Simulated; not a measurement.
# EuBr3 (BiF3 type): equation of state

The task here is to estimate one member of a computed series from the others.

Program: an electronic-structure code. Level of theory: DFT PBE, scalar-relativistic, plane waves, PAW. These are calculated values, not measurements.

3 further runs of the same task are left out: 3 that didn't finish. Runs told in other sessions of the task aren't counted.

### Starting point

It takes space group Fm-3m (No. 225, cubic). Conventional cell: a = 7.635 Å, b = 7.635 Å, c = 7.635 Å, α = 90.00°, β = 90.00°, γ = 90.00°. Eu (site symmetry m-3m) is surrounded by 8 Br at 3.31 Å. Br (site symmetry m-3m) has 8 Br at 3.31 Å in its first shell of neighbours. Br (site symmetry -43m) has 4 Eu at 3.31 Å and 4 Br at 3.31 Å in its first shell of neighbours.

As a file:

```xyz
4
Lattice="0.0000 3.8177 3.8177 3.8177 0.0000 3.8177 3.8177 3.8177 0.0000" Properties=species:S:1:pos:R:3 pbc="T T T"
Eu    0.0000    0.0000    0.0000
Br    3.8177    3.8177    3.8177
Br    1.9089    1.9089    1.9089
Br    5.7266    5.7266    5.7266
```

An earlier run at PBE left this cell at 27.822 Å³/atom and 0.00 GPa (10×10×10 mesh).

Volume factors to run: 0.980, 1.020, 0.960, 1.040, 1.070, 1.100, 0.945.

The first run:

The input, input.yaml:

```yaml
crystal:
  lattice:
    - [0.0, 3.792096325, 3.792096325]
    - [3.792096325, 0.0, 3.792096325]
    - [3.792096325, 3.792096325, 0.0]
  atoms:
    - { symbol: Eu, position: [0.0, 0.0, 0.0], spin: 7.31 }
    - { symbol: Br, position: [0.5, 0.5, 0.5] }
    - { symbol: Br, position: [0.25, 0.25, 0.25] }
    - { symbol: Br, position: [0.75, 0.75, 0.75] }
basis:
  ecutwfc: 420
  ecutrho_ratio: 4
kpoints:
  mp_grid: { grid: [10, 10, 10] }
hamiltonian:
  xc: pbe
scf:
  occupations: { method: gaussian, width: 0.05 }
output:
  forces: true
  stress: true
  eigenvalues: true
  populations: true
magnetization:
  spin_polarized: true
```

Started as:

```sh
$ dft run input.yaml --threads 2 --pin off --max-ram 2662MiB --backend cpu --events-out ev --progress --plain --runs-dir out
```

Among the steps run: Scaling the volume by 0.980; At 1.020 of the relaxed volume; Volume × 0.960; At 1.040 of the relaxed volume; Scaling the volume by 1.070; At 1.100 of the relaxed volume; At 0.945 of the relaxed volume.

One of the session's tables, all rows but one given; the rest of the session is left out.

It belongs to the step «Energy and pressure against volume». 

```
volume (Å³/atom)  energy (meV/atom)  pressure (GPa)  moment of atom 1 (μB)
          26.291               9.94            2.20                   6.62
          26.709               5.10            1.53                   6.63
          27.265               1.22            0.72                   6.64
          27.822               0.00            0.00                   6.65
          28.378               1.14           -0.64                   6.66
          28.934                  ?               ?                      ?
          29.769              12.66           -1.94                   6.68
          30.604              24.47           -2.56                   6.70
```

Estimate the missing values for volume (Å³/atom) = 28.934.

Worked estimate for «energy (meV/atom)». A straight line through the neighbours (28.378, 1.14) and (29.769, 12.66) gives 1.14 + (12.66 − 1.14) × (28.934 − 28.378) / (29.769 − 28.378) = 5.74; a parabola fitted to 4 rows on both sides gives 4.48.

**Answer.** energy (meV/atom): 4.38; pressure (GPa): -1.21; moment of atom 1 (μB): 6.67. In «energy (meV/atom)» the line misses by +1.36 and the parabola by +0.10.

To keep in mind: No U or exact exchange acts on the open f shell of Eu, so the metal found here may be the functional's error. Warnings in the runs' records: given moment on shells.

Cost: 8 of the runs behind this (inputs of 4 atoms) took 16 to 49 s of wall time each (median 17 s), on 2 threads of Arm Neoverse V2. The hosts were shared, and the program was a development build.
